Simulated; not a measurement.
# TiO2 monolayer (1T) under uniaxial strain along a, the zigzag direction, with the width clamped

Aim: how do the optical modes of TiO2 monolayer (1T) shift and split under this strain?

Program: an electronic-structure code. Level of theory: DFT PBE, scalar-relativistic, plane waves, PAW; PAW set soft_1. Results are calculated unless marked as measured.

## Step 1: The starting structure

The cell holds 3 atoms: 1 Ti and 2 O. Cell: a = 3.020 Å, b = 3.020 Å, c = 28.308 Å, α = 90.0°, β = 90.0°, γ = 120.0°. Vacuum lies along c. The height across the vacuum is the one that the program set for its solve, not the one typed.

Coordinates:

```cif
data_structure
_symmetry_space_group_name_H-M 'P 1'
_symmetry_Int_Tables_number 1
_cell_length_a 3.0200
_cell_length_b 3.0200
_cell_length_c 28.3080
_cell_angle_alpha 90.000
_cell_angle_beta 90.000
_cell_angle_gamma 120.000
_cell_volume 223.59
loop_
_atom_site_label
_atom_site_type_symbol
_atom_site_fract_x
_atom_site_fract_y
_atom_site_fract_z
_atom_site_occupancy
Ti1 Ti 0.00000 0.00000 0.35326 1
O2 O 0.33333 0.66667 0.39307 1
O3 O 0.66667 0.33333 0.31344 1
```

## Step 2: A rough relaxation first

A rough relaxation comes first, because large forces or stress need no tight tolerances yet. The program lengthens the typed cell of 20.0 Å along the normal to 28.3 Å, as its cut-off of the electrostatics needs, and moves no atom.

Input file input.yaml:

```yaml
crystal:
  lattice:
    - [3.02, 0.0, 0.0]
    - [-1.51, 2.6154, 0.0]
    - [0.0, 0.0, 20.0]
  atoms:
    - { symbol: Ti, position: [0.0, 0.0, 0.5] }
    - { symbol: O, position: [0.333333, 0.666667, 0.55635] }
    - { symbol: O, position: [0.666667, 0.333333, 0.44365] }
  periodic: [true, true, false]
kpoints:
  mp_grid: { grid: [9, 9, 1] }
hamiltonian:
  xc: pbe
  pseudopotentials: { kind: paw, paw: { folder: soft_1 } }
scf:
  occupations: { method: gaussian, width: 0.1 }
output:
  forces: true
  stress: true
  eigenvalues: true
relax:
  adjacent_minimum: "off"
  f_tol: 0.05
  max_steps: 80
  cell: { stress_2d_tol: 0.02 }
```

Command:

```
> dft run input.yaml --threads 4 --pin off --max-ram 16384MiB --backend cpu --events-out ev --progress --plain --runs-dir out
```

Numbers of over 12 decimals in the logs are rounded to 6 here.

What it wrote:

```text
[...]
F+E_penalty+E_count = -3638.32568578 eV   max|allowed force component| = 9.891e-6 eV/Å   (the final SCF, on the basis selected at the relaxed cell)
  cell:  # Å, volume = 219.0692 Å³
    - [2.989309, 0.0, 0]
    - [-1.494654, 2.588817, 0]
    - [0, 0, 28.308]
  atoms:
    - { symbol: Ti, position: [0, 0, 0.353257] }
    - { symbol: O, position: [0.333333, 0.666667, 0.387346] }
    - { symbol: O, position: [0.666667, 0.333333, 0.319168] }
[key lines of the parts left out:]
SCF converged after 7 iterations
Free energy (F): -3638.325686 eV
Fermi energy:    -6.953006 eV
P = ½ c Tr σ = -0.0030 N/m
```

The job ended after 9.1 s (4 threads of Arm Neoverse V1, shared host; peak memory 0.49 GiB; 32 s of CPU time).

Relaxation path:

```
step  energy less that of the first step (eV)  largest force component (eV/Å)  volume (Å³)
   1                                   0.0000                          2.8980       223.59
   2                                  -0.4737                          0.0010       230.76
   3                                  -0.5394                          0.0610       221.23
   4                                  -0.5427                          0.0136       219.03
   5                                  -0.5427                          0.0014       219.19
  6*                                  -0.5410                          0.0010       219.19
   7                                  -0.5411                          0.0000       219.07
  8*                                  -0.5410                          0.0000       219.07
```

Relaxation steps marked * repeat the geometry before them on a plane-wave basis chosen anew for their cell, so energy and pressure can jump there.

Forces are held to the 12 operations that the run works with; a distortion that breaks them can't arise in this run.

| cell as run | before | after | change |
| --- | --- | --- | --- |
| a (Å) | 3.020 | 2.989 | -1.0 % |
| b (Å) | 3.020 | 2.989 | -1.0 % |

The atoms that moved most (Å, along periodic axes as changes of fractional coordinates times the final cell, across vacuum about the mean position):

```
atom     dx     dy      dz  length
  O3  0.000  0.000   0.162   0.162
  O2  0.000  0.000  -0.162   0.162
```

The relaxed structure:

```cif
data_structure
_symmetry_space_group_name_H-M 'P 1'
_symmetry_Int_Tables_number 1
_cell_length_a 2.9893
_cell_length_b 2.9893
_cell_length_c 28.3080
_cell_angle_alpha 90.000
_cell_angle_beta 90.000
_cell_angle_gamma 120.000
_cell_volume 219.07
loop_
_atom_site_label
_atom_site_type_symbol
_atom_site_fract_x
_atom_site_fract_y
_atom_site_fract_z
_atom_site_occupancy
Ti1 Ti 0.00000 0.00000 0.35326 1
O2 O 0.33333 0.66667 0.38735 1
O3 O 0.66667 0.33333 0.31917 1
```

This step gave:

```yaml
gap_on_the_k_mesh: 2.752 eV
area_per_atom: 2.58 Å²
```

## Step 3: Relaxation

The cell and atoms are relaxed, since residual forces and stress would shift the frequencies.

Input file input.yaml:

```yaml
crystal:
  lattice:
    - [2.9893087275, 0.0, 0.0]
    - [-1.4946543637, 2.5888172977, 0.0]
    - [0.0, 0.0, 28.308]
  atoms:
    - { symbol: Ti, position: [0.0, 0.0, 0.3532570298] }
    - { symbol: O, position: [0.3333333333, 0.6666666667, 0.3873456879] }
    - { symbol: O, position: [0.6666666667, 0.3333333333, 0.3191683718] }
  periodic: [true, true, false]
kpoints:
  mp_grid: { grid: [9, 9, 1] }
hamiltonian:
  xc: pbe
  pseudopotentials: { kind: paw, paw: { folder: soft_1 } }
scf:
  occupations: { method: gaussian, width: 0.02 }
output:
  forces: true
  stress: true
  eigenvalues: true
  write_density: true
  write_potential: true
  elf: true
  volumetric_format: npy
relax:
  adjacent_minimum: "off"
  f_tol: 0.005
  max_steps: 80
  cell: { stress_2d_tol: 0.02 }
```

What it wrote:

```text
[...]
Crystal: 3 atoms, lattice volume = 219.069 Å³
Basis set: ecut = 420 eV, 4187 PW (Γ), exchange–correlation on 40×40×384 points (8 copies of the dense FFT grid, shifted against one another)
Bands: 16, of which v1, the nominal top of the filled ones, is band 12 counted from 1 (11 counted from 0)
Symmetry: 12 space group operations
[...]
k-points: 12 of 81
[...]
SCF iter   1: F=—  HF=-3642.857194 eV  |F-HF|=—  |Δ(HF+E_count)|=         —  Δρ=9.01e-2  dr2=1.87e1  ethr=3.10e-3  ⟨swp⟩=11.8  Hψ=1613  notcnv=0
[...]
SCF iter  11: F=-3638.325686 eV  HF=-3638.325686 eV  |F-HF|=3.64e-10  |Δ(HF+E_count)|=   4.55e-9  Δρ=4.33e-7  dr2=2.92e-10  ethr=2.45e-11  ⟨swp⟩=8.8  Hψ=1357  notcnv=0
SCF 1 converged in 11 iterations: F = -3638.325686 eV  dr2 = 2.92e-10
[...]
relax step   1: F+E_penalty+E_count = -3638.32568578 eV  Δ(F+E_penalty+E_count) = +0.000e0 eV  max|allowed force component| = 1.594e-5 eV/Å  Δτ_max = 0.0000 Å  P = -0.003 N/m  Ω = 219.069 Å³  fix = [c, alpha, beta]  reactions: c -0.000 N/m  (11 SCF iters, dr2 threshold 1.00e-7 eV, accepted)
[...]
SCF iter   5: F=-3638.325686 eV  HF=-3638.325686 eV  |F-HF|=1.50e-11  |Δ(HF+E_count)|=  9.46e-11  Δρ=3.34e-8  dr2=1.17e-12  ethr=1.00e-12  ⟨swp⟩=9.5  Hψ=1497  notcnv=0
SCF 2 converged in 5 iterations: F = -3638.325686 eV  dr2 = 1.17e-12
relax step   2: F+E_penalty+E_count = -3638.32568578 eV  Δ(F+E_penalty+E_count) = -1.523e-10 eV  max|allowed force component| = 8.858e-6 eV/Å  Δτ_max = 0.0000 Å  P = -0.003 N/m  Ω = 219.069 Å³  fix = [c, alpha, beta]  reactions: c -0.000 N/m  stress off target by 3.03e-3 N/m on what of the cell is left free  SCF on the basis re-selected at this cell (its energy is not comparable with the rows above)  (5 SCF iters)
basis re-selected at this cell: Δ(F+E_penalty+E_count) = -1.523e-10 eV, ΔP = +0.000 N/m vs the last step (what re-selecting the basis moved, of the pressure what is left beyond the Pulay correction that the steps carried, after the strain that the cell walked since its last selection, with what the two solves' SCF thresholds leave and, on support functions, any second-order correction that the steps lacked; it is no  [...]
WARN: The output density's exchange-correlation potential varies sharply where the density is thin. Do not read a vacuum level from v_tot or v_xc, or from such a field of the output density. On a cell that repeats whose density bears no net charge and no dipole along the vacuum's axis use v_es (v_loc + v_h of the components); under efield.dipole_correction with no amplitude use v_es + v_field, which holds any externa [...]
SCF converged after 5 iterations
Free energy (F): -3638.325686 eV
[...]
Internal energy: -3638.325686 eV  (E = F + TS)
E sigma→0 (E₀):  -3638.325686 eV
Fermi energy:    -6.956136 eV
[...]
--- 2D stress c σ (N/m, compression-positive) ---
       -0.003028      -0.000000       0.000000
       -0.000000      -0.003028      -0.000000
        0.000000       0.000000       0.000000
  P = ½ c Tr σ = -0.0030 N/m
--- Band table (eV; the first three rows and the last of 12) ---
  k-point 0: bands = [... 8 lower, -11.9103, -8.9306, -8.4668, -8.4668, -5.5803, -5.5803, -3.8748, -1.3987]
  k-point 1: bands = [... 8 lower, -11.7562, -9.0793, -8.7253, -8.6678, -5.4225, -5.3032, -3.9245, -1.7971]
  k-point 2: bands = [... 8 lower, -11.3513, -10.1356, -9.1887, -8.3471, -5.2219, -4.8248, -4.0960, -2.3110]
  k-point 11: bands = [... 8 lower, -11.0600, -9.7225, -9.7225, -9.3611, -5.3714, -4.3067, -4.3067, -2.0057]
--- Relaxed structure (1 steps of the walk, 1 accepted, 1 SCFs on fresh bases) ---
[...]
cell:  # Å, volume = 219.0692 Å³
    - [2.989309, -2.8867492721709652e-11, 0.0]
    - [-1.494654, 2.588817, 0.0]
    - [0.0, 0.0, 28.308]
  atoms:
    - { symbol: Ti, position: [0.0, 0.0, 0.353257] }
    - { symbol: O, position: [0.333333, 0.666667, 0.387346] }
    - { symbol: O, position: [0.666667, 0.333333, 0.319168] }
```

Run time: 2.6 s. Hardware: 4 threads; peak memory 0.48 GiB; 9.2 s of CPU time.

Little changed from the start: no atom moved by 0.005 Å and no cell edge by 0.1 %.

Valence density in the ac plane at fractional y = 0.000, with atoms of Ti within 0.2 Å of it. It is the smooth field of the valence electrons, not physical close to the nuclei.

Ten steps, logarithmic in the rise over the least value, from '_' (0.00 × 1e0 e/Å³) to '@' (8.63 × 1e0 e/Å³), each cell a mean:
```
______________________________
______________________________
______________________________
______________________________
______________________________
______________________________
______________________________
______________________________
______________________________
______________________________
______________________________
______________________________
______________________________
______________________________
====----::------------::----==
@@@@%%##==------------==##%%@@
----::::::::--------::::::::--
______________________________
______________________________
______________________________
______________________________
______________________________
______________________________
______________________________
```
Columns run along a (3.0 Å), rows up along c (28.3 Å). Atoms in or near the plane, at fractional coordinates: Ti at (0.00, 0.35).

Electrostatic potential energy in the ac plane at fractional y = 0.000, with atoms of Ti within 0.2 Å of it. With pseudopotentials it is smooth inside the atoms' cores, unlike the true potential.

Ten even steps from '0' (-27 eV) to '9' (0 eV), each cell a mean:
```
999999999999999
999999999999999
999999999999999
999999999999999
999999999999999
999999999999999
999999999999999
999999999999999
999999999999999
999999999999999
999999999999999
999999999999999
999999999999999
999999999999999
444577888877554
000004677640000
556778888887765
999999999999999
999999999999999
999999999999999
999999999999999
999999999999999
999999999999999
999999999999999
```
Columns run along a (3.0 Å; values clipped at the 3rd and 97th percentile), rows up along c (28.3 Å). Atoms in or near the plane, at fractional coordinates: Ti at (0.00, 0.35).

ELF in the ac plane at fractional y = 0.000, with atoms of Ti within 0.2 Å of it. It is the smooth field of the valence electrons, not physical close to the nuclei.

Values, 24 rows by 15 columns, each cell a mean:
```
0.00 0.00 0.00 0.00 0.00 0.00 0.00 0.00 0.00 0.00 0.00 0.00 0.00 0.00 0.00
0.00 0.00 0.00 0.00 0.00 0.00 0.00 0.00 0.00 0.00 0.00 0.00 0.00 0.00 0.00
0.00 0.00 0.00 0.00 0.00 0.00 0.00 0.00 0.00 0.00 0.00 0.00 0.00 0.00 0.00
0.00 0.00 0.00 0.00 0.00 0.00 0.00 0.00 0.00 0.00 0.00 0.00 0.00 0.00 0.00
0.00 0.00 0.00 0.00 0.00 0.00 0.00 0.00 0.00 0.00 0.00 0.00 0.00 0.00 0.00
0.00 0.00 0.00 0.00 0.00 0.00 0.00 0.00 0.00 0.00 0.00 0.00 0.00 0.00 0.00
0.00 0.00 0.00 0.00 0.00 0.00 0.00 0.00 0.00 0.00 0.00 0.00 0.00 0.00 0.00
0.00 0.00 0.00 0.00 0.00 0.00 0.00 0.00 0.00 0.00 0.00 0.00 0.00 0.00 0.00
0.00 0.00 0.00 0.00 0.00 0.00 0.00 0.00 0.00 0.00 0.00 0.00 0.00 0.00 0.00
0.00 0.00 0.00 0.00 0.00 0.00 0.00 0.00 0.00 0.00 0.00 0.00 0.00 0.00 0.00
0.00 0.00 0.00 0.00 0.00 0.00 0.00 0.00 0.00 0.00 0.00 0.00 0.00 0.00 0.00
0.00 0.00 0.00 0.00 0.00 0.00 0.00 0.00 0.00 0.00 0.00 0.00 0.00 0.00 0.00
0.00 0.00 0.00 0.00 0.00 0.00 0.00 0.00 0.00 0.00 0.00 0.00 0.00 0.00 0.00
0.01 0.01 0.01 0.03 0.07 0.12 0.16 0.19 0.19 0.16 0.12 0.07 0.03 0.01 0.01
0.21 0.19 0.16 0.15 0.25 0.45 0.60 0.65 0.65 0.60 0.45 0.25 0.15 0.16 0.19
0.67 0.71 0.72 0.56 0.23 0.11 0.21 0.30 0.30 0.21 0.11 0.23 0.56 0.72 0.71
0.12 0.11 0.09 0.12 0.26 0.46 0.59 0.64 0.64 0.59 0.46 0.26 0.12 0.09 0.11
0.01 0.01 0.01 0.02 0.04 0.08 0.11 0.13 0.13 0.11 0.08 0.04 0.02 0.01 0.01
0.00 0.00 0.00 0.00 0.00 0.00 0.00 0.00 0.00 0.00 0.00 0.00 0.00 0.00 0.00
0.00 0.00 0.00 0.00 0.00 0.00 0.00 0.00 0.00 0.00 0.00 0.00 0.00 0.00 0.00
0.00 0.00 0.00 0.00 0.00 0.00 0.00 0.00 0.00 0.00 0.00 0.00 0.00 0.00 0.00
0.00 0.00 0.00 0.00 0.00 0.00 0.00 0.00 0.00 0.00 0.00 0.00 0.00 0.00 0.00
0.00 0.00 0.00 0.00 0.00 0.00 0.00 0.00 0.00 0.00 0.00 0.00 0.00 0.00 0.00
0.00 0.00 0.00 0.00 0.00 0.00 0.00 0.00 0.00 0.00 0.00 0.00 0.00 0.00 0.00
```
Columns run along a (3.0 Å), rows up along c (28.3 Å). Atoms in or near the plane, at fractional coordinates: Ti at (0.00, 0.35).

## Step 4: Tight relaxation

Phonons need small forces and stress, so the relaxation is finished with tight tolerances on 9×9×1 k points.

input.yaml: that of step 3 with these lines changed.

```diff
@@ -16,3 +16,3 @@
 scf:
-  occupations: { method: gaussian, width: 0.02 }
+  occupations: { method: fixed }
 output:
@@ -27,4 +27,4 @@
   adjacent_minimum: "off"
-  f_tol: 0.005
-  max_steps: 80
-  cell: { stress_2d_tol: 0.02 }
+  f_tol: 0.001
+  max_steps: 60
+  cell: { stress_2d_tol: 0.002 }
```

What it wrote:

```text
[...]
Crystal: 3 atoms, lattice volume = 219.069 Å³
Basis set: ecut = 420 eV, 4187 PW (Γ), exchange–correlation on 40×40×384 points (8 copies of the dense FFT grid, shifted against one another)
Bands: 16, of which v1, the nominal top of the filled ones, is band 12 counted from 1 (11 counted from 0)
Symmetry: 12 space group operations
[...]
k-points: 12 of 81
[...]
--- Relaxed structure (2 steps of the walk, 2 accepted, 1 SCFs on fresh bases) ---
[...]
cell:  # Å, volume = 219.0639 Å³
    - [2.989273, -2.8867145361074408e-11, 0]
    - [-1.494636, 2.588786, 0]
    - [0, 0, 28.308]
  atoms:
    - { symbol: Ti, position: [0, 0, 0.353257] }
    - { symbol: O, position: [0.333333, 0.666667, 0.387346] }
    - { symbol: O, position: [0.666667, 0.333333, 0.319168] }
[key lines of the parts left out:]
SCF converged after 10 iterations
Free energy (F): -3638.325688 eV
Fermi energy:    -8.332382 eV
P = ½ c Tr σ = -0.0010 N/m
```

Wall time 3.6 s (4 threads); peak memory 0.48 GiB; 13 s of CPU time.

Little changed from the start: no atom moved by 0.005 Å and no cell edge by 0.1 %.

Valence density in the ac plane at fractional y = 0.000, with atoms of Ti within 0.2 Å of it. It is the smooth field of the valence electrons, not physical close to the nuclei.

Values in units of 1e0 e/Å³, 24 rows by 15 columns, each cell a mean:
```
0.0 0.0 0.0 0.0 0.0 0.0 0.0 0.0 0.0 0.0 0.0 0.0 0.0 0.0 0.0
0.0 0.0 0.0 0.0 0.0 0.0 0.0 0.0 0.0 0.0 0.0 0.0 0.0 0.0 0.0
0.0 0.0 0.0 0.0 0.0 0.0 0.0 0.0 0.0 0.0 0.0 0.0 0.0 0.0 0.0
0.0 0.0 0.0 0.0 0.0 0.0 0.0 0.0 0.0 0.0 0.0 0.0 0.0 0.0 0.0
0.0 0.0 0.0 0.0 0.0 0.0 0.0 0.0 0.0 0.0 0.0 0.0 0.0 0.0 0.0
0.0 0.0 0.0 0.0 0.0 0.0 0.0 0.0 0.0 0.0 0.0 0.0 0.0 0.0 0.0
0.0 0.0 0.0 0.0 0.0 0.0 0.0 0.0 0.0 0.0 0.0 0.0 0.0 0.0 0.0
0.0 0.0 0.0 0.0 0.0 0.0 0.0 0.0 0.0 0.0 0.0 0.0 0.0 0.0 0.0
0.0 0.0 0.0 0.0 0.0 0.0 0.0 0.0 0.0 0.0 0.0 0.0 0.0 0.0 0.0
0.0 0.0 0.0 0.0 0.0 0.0 0.0 0.0 0.0 0.0 0.0 0.0 0.0 0.0 0.0
0.0 0.0 0.0 0.0 0.0 0.0 0.0 0.0 0.0 0.0 0.0 0.0 0.0 0.0 0.0
0.0 0.0 0.0 0.0 0.0 0.0 0.0 0.0 0.0 0.0 0.0 0.0 0.0 0.0 0.0
0.0 0.0 0.0 0.0 0.0 0.0 0.0 0.0 0.0 0.0 0.0 0.0 0.0 0.0 0.0
0.0 0.0 0.0 0.0 0.0 0.0 0.0 0.0 0.0 0.0 0.0 0.0 0.0 0.0 0.0
0.8 0.7 0.4 0.3 0.2 0.3 0.4 0.4 0.4 0.4 0.3 0.2 0.3 0.4 0.7
8.6 7.6 5.0 2.2 0.7 0.4 0.3 0.3 0.3 0.3 0.4 0.7 2.2 5.0 7.6
0.3 0.3 0.2 0.2 0.2 0.2 0.3 0.4 0.4 0.3 0.2 0.2 0.2 0.2 0.3
0.0 0.0 0.0 0.0 0.0 0.0 0.0 0.0 0.0 0.0 0.0 0.0 0.0 0.0 0.0
0.0 0.0 0.0 0.0 0.0 0.0 0.0 0.0 0.0 0.0 0.0 0.0 0.0 0.0 0.0
0.0 0.0 0.0 0.0 0.0 0.0 0.0 0.0 0.0 0.0 0.0 0.0 0.0 0.0 0.0
0.0 0.0 0.0 0.0 0.0 0.0 0.0 0.0 0.0 0.0 0.0 0.0 0.0 0.0 0.0
0.0 0.0 0.0 0.0 0.0 0.0 0.0 0.0 0.0 0.0 0.0 0.0 0.0 0.0 0.0
0.0 0.0 0.0 0.0 0.0 0.0 0.0 0.0 0.0 0.0 0.0 0.0 0.0 0.0 0.0
0.0 0.0 0.0 0.0 0.0 0.0 0.0 0.0 0.0 0.0 0.0 0.0 0.0 0.0 0.0
```
Columns run along a (3.0 Å), rows up along c (28.3 Å). Atoms in or near the plane, at fractional coordinates: Ti at (0.00, 0.35).

Electrostatic potential energy in the ac plane at fractional y = 0.000, with atoms of Ti within 0.2 Å of it. With pseudopotentials it is smooth inside the atoms' cores, unlike the true potential.

Ten even steps from '0' (-27 eV) to '9' (0 eV), each cell a mean:
```
999999999999999
999999999999999
999999999999999
999999999999999
999999999999999
999999999999999
999999999999999
999999999999999
999999999999999
999999999999999
999999999999999
999999999999999
999999999999999
999999999999999
444577888877554
000004677640000
556778888887765
999999999999999
999999999999999
999999999999999
999999999999999
999999999999999
999999999999999
999999999999999
```
Columns run along a (3.0 Å; values clipped at the 3rd and 97th percentile), rows up along c (28.3 Å). Atoms in or near the plane, at fractional coordinates: Ti at (0.00, 0.35).

ELF in the ac plane at fractional y = 0.000, with atoms of Ti within 0.2 Å of it. It is the smooth field of the valence electrons, not physical close to the nuclei.

Ten even steps from '0' (0.00) to '9' (0.72), each cell a mean:
```
000000000000000
000000000000000
000000000000000
000000000000000
000000000000000
000000000000000
000000000000000
000000000000000
000000000000000
000000000000000
000000000000000
000000000000000
000000000000000
000001222210000
222236899863222
999731244213799
111136888863111
000001111110000
000000000000000
000000000000000
000000000000000
000000000000000
000000000000000
000000000000000
```
Columns run along a (3.0 Å), rows up along c (28.3 Å). Atoms in or near the plane, at fractional coordinates: Ti at (0.00, 0.35).

The largest force component left is 0.15 meV/Å, within the tolerances set.

[end of part 1 of 2]

[Logs are printed without paths, hosts, clocks, repeated set-up lines and the standing remarks that a program may print on its own settings, such as how far it seeks lower states.]

[Hosts, paths, dates, database ids (printed as entryN), source tags and the programs' standing remarks are cut or masked in the printed files.]
